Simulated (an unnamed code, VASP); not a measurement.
# One calculation of BAs, two programs

```
CELL_PARAMETERS angstrom
3.37633 0.00000 0.00000
-1.68816 2.92398 0.00000
0.00000 0.00000 28.00000
ATOMIC_POSITIONS crystal
B 0.33333 0.66667 0.50001
As 0.66667 0.33333 0.49999
```

The cell was built by a generator and needn't be a form met in nature.

Alike in both runs: functional PBE; dispersion D3(BJ); k mesh 6 × 6 × 1; occupations gaussian, width 0.1 eV; no spin polarisation.

The unnamed code relaxed the structure, and its values are those at the end. VASP's run is a single point on that final structure, the one shown.

|  | VASP | unnamed code |
| --- | --- | --- |
| version | VASP 6.6.1 | unnamed code |
| potentials or method | VASP PAW PBE potentials, release 64 (B, As) | scalar-relativistic, plane waves, PAW |
| plane-wave cutoff (eV) | 520 | 420 |
| valence electrons in the cell | 8 | 18 |

```tsv
	VASP	unnamed code	unnamed code less VASP
gap on the k mesh at the Fermi level (eV)	0.73	0.74	+0.010
least direct gap on the mesh (eV)	0.73	0.74	+0.010
```

The two sets of potentials don't hold the same shells in valence.

A hybrid or GW would open this gap; PBE tends to underestimate it.

How long it took:

|  | unnamed code | VASP |
| --- | --- | --- |
| wall time | 17 s | not given |
| run on | 1 thread | 1 core |
| processor | Arm Neoverse V2 | AMD EPYC 7R43 (Zen 3) |
| launch command | `dft run input.yaml --threads 1 --pin off --max-ram 3072MiB --backend cpu --events-out ev --progress --plain --runs-dir out` | `mpirun -np 1 vasp_std > vasp.out` |

Each time is that of a single run on a host shared with other jobs, which can slow it. The unnamed code's time covers its whole relaxation, of 6 steps. The unnamed code was a development build. These times show the scale of the cost.
